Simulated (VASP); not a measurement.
SrO: work function with LDA

Slab: SrO, a slab with vacuum.

```xyz
12
Lattice="3.5890 0.0000 0.0000 0.0000 3.5890 0.0000 0.0000 0.0000 26.6890" Properties=species:S:1:pos:R:3 pbc="T T T"
Sr    0.0000    0.0000    7.0239
Sr    1.7945    1.7945    9.5372
Sr    0.0000    3.5890   12.0734
Sr    1.7945    1.7945   14.6156
Sr    3.5890    0.0000   17.1518
Sr    1.7945    1.7945   19.6651
O     1.7945    1.7945    7.0917
O     0.0000    0.0000    9.5054
O     1.7945    1.7945   12.0887
O     3.5890    3.5890   14.6003
O     1.7945    1.7945   17.1836
O     0.0000    0.0000   19.5973
```

The cell was built by a generator and needn't be a form met in nature.

* Program: VASP 6.6.1
* Task: work function
* Functional: LDA
* Potentials or basis: VASP PAW LDA potentials, release 64 (Sr_sv, O)
* Cutoff: 520 eV
* k mesh: 7 × 7 × 1
* Occupations: gaussian, width 0.03 eV
* Spin: no spin polarisation
* Dipole correction: yes
* Further INCAR settings: ALGO = Normal; EDIFF = 1e-06

```
Largest force                          : 0.004 eV/Å
Band gap on the k mesh                 : 2.65 eV, direct
Ionisation potential of the upper face : 3.91 eV
```

Forces in eV/Å, atoms in the order of the input:
```
Sr   0.000  0.000 -0.003
Sr   0.000  0.000 -0.003
Sr   0.000  0.000 -0.004
Sr   0.000  0.000  0.004
Sr   0.000  0.000  0.003
Sr   0.000  0.000  0.003
O    0.000  0.000  0.000
O    0.000  0.000 -0.002
O    0.000  0.000  0.002
O    0.000  0.000 -0.002
O    0.000  0.000  0.002
O    0.000  0.000  0.000
```

Levels at points of the mesh, in eV from the valence-band top:
```csv
k point,band 44,band 45,band 46,band 47,band 48,band 49,band 50,band 51,band 52,band 53
"(0.00, 0.00, 0.00)",-0.28,0.00,0.00,0.00,0.00,2.65,2.74,2.97,3.30,3.78
```

It took 3.8 min on 4 MPI ranks on AMD EPYC 7R13 Processor (Zen 3) (shared host), peak memory 0.39 GiB a rank.
